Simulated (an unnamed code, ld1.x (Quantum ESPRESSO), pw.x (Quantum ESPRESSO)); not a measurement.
# niobium: does the TM potential hold in the solid?

| Property | Result |
| --- | --- |
| Element | niobium (Nb) |
| Generator | ld1.x (Quantum ESPRESSO) 7.5 |
| Type | norm-conserving Troullier–Martins (Kleinman–Bylander form) |
| Functional | LDA (PW92) |
| Relativity | scalar-relativistic |
| Frozen core | [Kr] |
| Valence charge | 5 |
| Reference configuration | 4d4 5s0.5 5p0.5 |
| Partial waves | 5s (bound): rc 2.95 bohr; 4d (bound): rc 2.60 bohr; 5p (bound): rc 6.06 bohr |
| Local potential | the p channel |
| Core correction | a·sin(br)/r model core, default radius (core density twice the valence density) |

Crystal test: fcc Nb in pw.x 7.5, no spin, 14³ k-points, Fermi–Dirac smearing 0.01 Ry, cutoffs 50/200 Ry. The reference is all-electron LAPW (unnamed code) with the same functional, mesh and smearing; V0 and B0 come from Birch–Murnaghan fits to the pressures at five volumes. Errors are pseudo minus all-electron; Δ is the rms difference of the E(V) curves that follow from these fits, minima aligned, over ±6 % about the mean V0. Mesh and smearing are coarse, so the numbers serve the comparison and aren't converged zero-temperature values; the lattice is a test structure that the element need not adopt.

All-electron: a0 = 4.141 Å (V0 = 17.75 Å³/atom), B0 = 181.7 GPa.

Question: How far does the potential miss the all-electron equation of state?

Answer: mean pressure error (GPa): +9.63; a0 (Å): 4.180; a0 error (%): +0.94; B0 error (%): +57.2; Δ (meV/atom): 30.2. The largest radius (6.06 bohr) exceeds half the bond length (2.76 bohr), so the spheres overlap, which is one possible source of error among others. This is a poor potential for the solid. Note: ghost state, extra bound levels that the all-electron valence spectrum of the same l lacks: s at -3.7 eV. A true bound ghost makes a file unfit for plane-wave use. Atomic configuration tests: 1 of 9 tests not solved or not reliable. The logarithmic derivative shows an extra or strongly shifted pseudo pole above the reference energy (s near 0.87 Ry).

```csv
V (Å³/atom),P all-electron (GPa),P pseudo (GPa)
16.812,10.89,28.62
17.255,5.41,18.41
17.697,0.54,9.54
18.139,-3.80,1.83
18.582,-7.66,-4.87
```

Question: At the middle volume, how do free energy and pressure move when the wave cutoff is lowered (ecutrho kept at four times it)?

Answer:

```
cutoff (Ry)  shift of F (meV/atom)  shift of P (GPa)
         22                 +459.1            -21.36
         30                   +8.6             -0.74
         40                   +1.9             -0.01
```

The run at the middle volume (104 k-points, 8 iterations) took about 5.5 s on one core of a shared host (Intel(R) Xeon(R) Platinum 8375C CPU @ 2.90GHz, 64 threads, 496 GiB, load 14).
